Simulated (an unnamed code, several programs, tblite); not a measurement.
Energy against volume for LaSb built on the rocksalt prototype, at fixed shape and fractional coordinates, computed by several methods (PBE and r2SCAN, where shown, with plane waves in the unnamed code); the cell shown is that of r2SCAN. Space group Fm-3m (No. 225), cubic; a = 6.563 Å in the conventional setting, 35.33 Å³ an atom. La has 6 Sb at 3.28 Å; Sb has 6 La at 3.28 Å. (Simulation; spin polarisation is off.) Energies count from each curve's lowest point; fits are third-order Birch-Murnaghan.

```
La Sb
1.0
     0.00000    3.28139    3.28139
     3.28139    0.00000    3.28139
     3.28139    3.28139    0.00000
La Sb
1 1
Direct
  0.00000 0.00000 0.00000
  0.50000 0.50000 0.50000
```

**Question.** r2SCAN, on the shape of its own relaxed cell, gives

| V (Å³/atom) | E (meV/atom) |
| --- | --- |
| 33.213 | 24.55 |
| 34.272 | 5.82 |
| 35.332 | 0.00 |
| 36.392 | 5.23 |
| 37.452 | 19.80 |

What equilibrium volume and bulk modulus follow?

**Answer.** V₀ = 35.33 Å³ an atom and B₀ = 55 GPa.

light PBE (260 eV, its own mesh), on the shape of the cell shown:
```
V (Å³/atom)  E (meV/atom)
     32.506         48.22
     33.919         33.47
     35.332          0.00
     36.746         20.51
     38.159         53.20
     39.572         70.39
```
The points scatter about a smooth fit, as a low cutoff and a light mesh can make them, so no fit is quoted.

GFN2-xTB (tblite), on the shape of the cell shown, as a cluster of 64 atoms at the zone centre:
```
V (Å³/atom)  E (meV/atom)
     31.093          0.00
     33.213        243.71
     35.332        485.17
     37.452        716.42
     39.572        934.06
```
The lowest point is an end point, so the minimum isn't bracketed.

PBE, on the shape of its own relaxed cell:
```csv
V (Å³/atom),E (meV/atom)
33.059,22.91
34.114,5.39
35.169,0.00
36.224,5.05
37.279,19.01
```
V₀ = 35.16 Å³ an atom and B₀ = 53 GPa.

GFN1-xTB (tblite), on the shape of the cell shown, as a cluster of 64 atoms at the zone centre:
```tsv
V (Å³/atom)	E (meV/atom)
31.093	0.00
33.213	233.40
35.332	438.02
37.452	626.04
39.572	800.39
```
The lowest point is an end point, so the minimum isn't bracketed.

Wall-clock times, where recorded: PBE single point in the unnamed code (11 runs, 2 atoms), 0.45 to 1.1 s each on 2 threads; r2SCAN single point in the unnamed code (5 runs, 2 atoms), 2.4 to 2.6 s each on 2 threads. They ran on Arm Neoverse V1. The times give a sense of scale, and aren't a controlled comparison. The hosts were shared, and the unnamed code was a development build.
